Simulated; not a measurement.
## Structures of HgMo₃: which is lowest?

Plane-wave DFT with scalar-relativistic PAW potentials, cutoff 420 eV, Γ-centred meshes chosen by cell and gap, Gaussian smearing with energies taken to zero width. Every cell was relaxed (cell and atoms) in a run of its own, within the symmetry of its start. Functional: PBE.

Relaxed structures (starts from databases or built by putting these elements on another compound's sites):
A. Fm-3m, 4 atoms in the computed cell, a = 6.464 Å; sites (symmetry × multiplicity) Hg m-3m × 4, Mo -43m × 8 + m-3m × 4; start: built
B. P6_3/mmc, 8 atoms in the computed cell, a = 5.824 Å, c = 4.619 Å; sites (symmetry × multiplicity) Hg -6m2 × 2, Mo mm2 × 6; start: built

Question: Rank them by energy. Could pressure change the order?

Answer:
| structure | group | E − E(lowest) (meV/atom) | V (Å³/atom) | gap on mesh (eV) |
| --- | --- | --- | --- | --- |
| B | P6_3/mmc | 0.0 | 16.96 | 0.00 |
| A | Fm-3m | 284 | 16.88 | 0.00 |

B is lowest, 284 meV/atom under A. The two lowest differ in volume by under 3 %, too little for a first-order estimate of what pressure does to that pair (other pairs aren't weighed here); with rigid cells even 3 % in favour of the higher one would need about 89 GPa. Other structures may lie lower than all of these, and vibrations aren't counted.

Spin-orbit coupling is left out, which matters for the bands of heavy elements.

Time and hardware: of two timed runs behind this (PBE cell relaxation; inputs of 4 to 8 atoms), the shorter took 44 s of wall time and the longer 2 min, on one thread of Intel Xeon Platinum 8259CL (Skylake/Cascade Lake). Launch command: `dft run input.yaml --threads 1 --pin off --max-ram 2560MiB --backend cpu --events-out ev --progress --plain --runs-dir out`. The hosts were shared, and the program was a development build.
